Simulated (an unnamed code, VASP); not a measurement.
**Two plane-wave programs on Ni**

```
CELL_PARAMETERS angstrom
0.00000 2.61471 2.61471
2.61471 0.00000 2.61471
2.61471 2.61471 0.00000
ATOMIC_POSITIONS crystal
Ni 0.12500 0.12500 0.12500
Ni 0.87500 0.87500 0.87500
```

Alike in both runs: task single point; functional PBE; k mesh 12 × 12 × 12; occupations fermi-dirac, width 0.1 eV; no spin polarisation.

|  | VASP | unnamed code |
| --- | --- | --- |
| version | VASP 6.6.1 | unnamed code |
| potentials or method | VASP PAW PBE potentials, release 64 (Ni) | plane waves (420 eV) with PAW, scalar-relativistic |
| plane-wave cutoff (eV) | 520 | 420 |
| valence electrons in the cell | 20 | 36 |

|  | VASP | unnamed code | unnamed code less VASP |
| --- | --- | --- | --- |
| pressure (GPa) | -5.7 | -5.8 | -0.11 |

The two sets of potentials don't hold the same shells in valence.

Caveats: the run has no spin polarisation. Spin polarisation is off, so any magnetic state and its effect on volume and gap are missing.

Time and hardware:

- unnamed code: 4.2 s of wall time on 1 thread of an Intel Xeon Platinum 8259CL (Skylake/Cascade Lake), started by `dft run input.yaml --threads 1 --pin off --max-ram 3584MiB --backend cpu --events-out ev --progress --plain --runs-dir out`.

Each time is that of a single run on a host shared with other jobs, which can slow it. A time includes anything else that the run computed. The unnamed code was a development build.
